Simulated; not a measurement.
A relaxed cell of TaSe₂ is given with its symmetry left out. The cell was found from a structure generator's guess, not taken from experiment.

Method: DFT PBE+D3(BJ), scalar-relativistic, plane waves, PAW. Cutoff 420 eV, Γ-centred mesh, Gaussian smearing, no spin polarisation.

```cif
data_structure
_symmetry_space_group_name_H-M 'P 1'
_symmetry_Int_Tables_number 1
_cell_length_a 3.4237
_cell_length_b 3.4237
_cell_length_c 6.8288
_cell_angle_alpha 90.000
_cell_angle_beta 90.000
_cell_angle_gamma 120.000
_cell_volume 69.32
loop_
_atom_site_label
_atom_site_type_symbol
_atom_site_fract_x
_atom_site_fract_y
_atom_site_fract_z
_atom_site_occupancy
Ta1 Ta 0.00000 0.00000 0.00000 1
Se1 Se 0.66667 0.33333 0.24627 1
Se2 Se 0.66667 0.33333 0.75373 1
```

Formation energies are uncorrected and refer to the elements' standard structures at the same level.

**Question.** Find its symmetry and describe it.

**Answer.** P-6m2 (No. 187). Conventional cell: a = 3.424 Å, c = 6.829 Å. Ta has 6 Se at 2.60 Å; around Se lie 3 Ta at 2.60 Å.

**Question.** How far does it lie from the elements in energy?

**Answer.** −0.77 eV/atom. It lies below the elements, which doesn't yet make it stable against other compounds or structures.

**Question.** Is it a metal?

**Answer.** Yes, bands cross the Fermi level on the 18×18×8 mesh.

The last run used an 18×18×8 mesh (in the run's order of axes) for its 3-atom cell and Gaussian smearing of 0.10 eV. These runs have no spin–orbit coupling, which can matter for Ta. An odd number of electrons in the primitive cell allows no gap without spin; a larger cell or a magnetic state could open one. The cell is a metal run without spin; a magnetic state may lie lower. A structure relaxed within its symmetry needn't be a true minimum.

Wall-clock times with 3 atoms in the input, where recorded: PBE+D3(BJ) single point (3 runs), 3.1 to 15 s each; PBE+D3(BJ) cell relaxation, 74 s. They ran on one thread of Arm Neoverse V2. Launch command: `dft run input.yaml --threads 1 --pin off --max-ram 3072MiB --backend cpu --events-out ev --progress --plain --runs-dir out`. Each time covers all that its run computed. The hosts were shared with other jobs. The program was a development build.
